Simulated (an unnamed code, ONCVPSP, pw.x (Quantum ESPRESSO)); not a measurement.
## Ta: does the ONCV potential hold in the solid?

- Element: tantalum (Ta)
- Generator: ONCVPSP 4.0.1.1 (patched build)
- Type: optimised norm-conserving Vanderbilt (ONCV)
- Functional: PBE
- Relativity: scalar-relativistic
- Frozen core: [Kr] 4d10 4f14
- Valence charge: 13
- Reference configuration: 5s2 5p6 5d3.5 6s1.5
- Partial waves: 5s+6s: rc 1.65 bohr, ncon 4, nbas 8, qcut 5.6 1/bohr, 2 projectors; 5p: rc 1.55 bohr, ncon 4, nbas 8, qcut 8.8 1/bohr, 1 projector; 5d: rc 3.10 bohr, ncon 5, nbas 10, qcut 6.1 1/bohr, 2 projectors, debl 3.5 Ha
- Local potential: polynomial inside 1.40 bohr (lpopt 5, dvloc0 0 Ha)
- Core correction: none

Atomic tests: cutoffs needed: 27 Ha and 57 Ha (the cutoffs (Ha) at which the residual kinetic energy of the hardest occupied pseudo-wave falls to 1 and 0.1 mHa per electron); ghost test: no bound ghost flagged; GHOST(+) flagged for s at 169.5 eV; largest excitation error: +39 meV (all-electron minus pseudo) for 5s2 5p6 5d3 6s0 6p1, out of 4 test configurations.

Crystal test: fcc Ta in pw.x 7.5, no spin, 13³ k-points, Fermi–Dirac smearing 0.01 Ry, cutoffs 135/540 Ry. The reference is all-electron LAPW (unnamed code) with the same functional, mesh and smearing; V0 and B0 come from Birch–Murnaghan fits to the pressures at five volumes. Errors are pseudo minus all-electron; Δ is the rms difference of the E(V) curves that follow from these fits, minima aligned, over ±6 % about the mean V0. Mesh and smearing are coarse, so the numbers serve the comparison and aren't converged zero-temperature values; the lattice is a test structure that the element need not adopt.

All-electron: a0 = 4.224 Å (V0 = 18.84 Å³/atom), B0 = 188.4 GPa.

Q: How far does the potential miss the all-electron equation of state?

A: mean pressure error (GPa): -2.32; a0 (Å): 4.207; a0 error (%): -0.42; B0 error (%): +0.2; Δ (meV/atom): 9.8. The largest radius (3.10 bohr) exceeds half the bond length (2.83 bohr), so the spheres overlap, which is one possible source of error among others.

```json
{"V (Å³/atom)": "17.984", "P all-electron (GPa)": "9.60", "P pseudo (GPa)": "6.85"}
{"V (Å³/atom)": "18.458", "P all-electron (GPa)": "4.06", "P pseudo (GPa)": "1.56"}
{"V (Å³/atom)": "18.931", "P all-electron (GPa)": "-0.85", "P pseudo (GPa)": "-3.15"}
{"V (Å³/atom)": "19.404", "P all-electron (GPa)": "-5.22", "P pseudo (GPa)": "-7.33"}
{"V (Å³/atom)": "19.878", "P all-electron (GPa)": "-9.10", "P pseudo (GPa)": "-11.05"}
```

Q: At the middle volume, how do free energy and pressure move when the wave cutoff is lowered (ecutrho kept at four times it)?

A:

```csv
cutoff (Ry),shift of F (meV/atom),shift of P (GPa)
61,+47.1,-2.48
81,+10.0,-0.05
108,+6.6,-0.06
```

The run at the middle volume (84 k-points, 7 iterations) took about 2.1 min on one core of a shared host (Neoverse-N1, 64 threads, 124 GiB, load 60).
